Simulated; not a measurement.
# Is this ZrNb₂B₄ stable against decomposition?

Method: DFT PBE, scalar-relativistic, plane waves, PAW. All cells share a 420 eV cutoff and Γ-centred k meshes spaced about 0.3 Å⁻¹ or finer (0.25 for metals, 2π included). No spin polarisation.

The zero of energy is the elements' standard structures at the same level; no fitted shifts are applied.

Temperature and zero-point effects are left out. The k mesh leaves some 4 meV/atom of noise in the energy of each metallic cell.

The competitors are the elements and 12 reference phases of this chemical system (from databases or known types, among them Nb2B3, Nb3B2, Nb3B4, Nb5B6, NbB, NbB2, ZrB, ZrB12), relaxed at the same level; other known phases may be missing.

The candidate was reached from: a cell proposed by chemical analogy.

```
Zr Nb B
1.0
    -1.58881    1.69342    7.12325
     1.58881   -1.69342    7.12325
     1.58881    1.69342   -7.12325
Zr Nb B
1 2 4
Direct
  0.00000 0.50000 0.50000
  0.81385 0.81385 0.00000
  0.18615 0.18615 0.00000
  0.56569 0.06569 0.50000
  0.43431 0.93431 0.50000
  0.63387 0.63387 0.00000
  0.36613 0.36613 0.00000
```

The lowest competing mixture at this composition:

```
phase       space group             source  share of atoms  ΔE_f (eV/atom)
  NbB     Cmcm (No. 63)  Materials Project          0.5714          -0.799
 ZrB2  P6/mmm (No. 191)  Materials Project          0.4286          -1.019
```

Problem. What are the hull's energy here, the candidate's formation energy and its margin?

Solution. The hull lies at -0.893 eV/atom, the weighted sum of the last column. The candidate has -0.873 eV/atom, which is 20 meV/atom above it (21 meV/atom from unrounded values). The candidate matches no cell in the subsets of the Crystallography Open Database and the Materials Project at hand. That margin is within the range where metastable phases are often made. Phonons aren't part of this comparison. It holds B–B chains (shortest 1.86 Å).
